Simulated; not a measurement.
Structures of RbNiF3: which is lowest?

Plane-wave DFT with scalar-relativistic PAW potentials, cutoff 420 eV, Γ-centred meshes chosen by cell and gap, Gaussian smearing with energies taken to zero width. Every cell was relaxed (cell and atoms) in a run of its own, within the symmetry of its start. Functional: PBE.

Relaxed structures (starts from databases or built by putting these elements on another compound's sites):
A. Pm-3m, 5 atoms in the computed cell, a = 4.144 Å; sites (symmetry × multiplicity) Rb m-3m × 1, Ni m-3m × 1, F 4/mm.m × 3; start: built
B. P6_3/mmc, 10 atoms in the computed cell, a = 6.080 Å, c = 5.265 Å; sites (symmetry × multiplicity) Rb -6m2 × 2, Ni -3m. × 2, F mm2 × 6; start: built

**Question.** Rank them by energy. Could pressure change the order?

**Answer.**
| structure | group | E − E(lowest) (meV/atom) | V (Å³/atom) | gap on mesh (eV) |
| --- | --- | --- | --- | --- |
| B | P6_3/mmc | 0.0 | 16.86 | 1.55 |
| A | Pm-3m | 21.2 | 14.23 | 0.83 |

B is lowest, 21 meV/atom under A. A is denser by 2.62 Å³/atom, so pressure favours it: ΔE/ΔV, with ΔE in eV and 1 eV/Å³ = 160.2 GPa, gives about 1.3 GPa for equal enthalpy if both cells were rigid, a rough figure since the two compress differently. Other structures may lie lower than all of these, and vibrations aren't counted.

Moments started parallel, and an antiferromagnetic order may lie lower. Magnetic cells started from one order each; another order can shift an energy by tens of meV per atom.

Cost: of two timed runs behind this (PBE cell relaxation; inputs of 5 to 10 atoms), the shorter took 30 s of wall time and the longer 3.4 min, on one thread of Arm Neoverse V2. Launch command: `dft run input.yaml --threads 1 --pin off --max-ram 2560MiB --backend cpu --events-out ev --progress --plain --runs-dir out`. The hosts were shared with other jobs. The program was a development build.
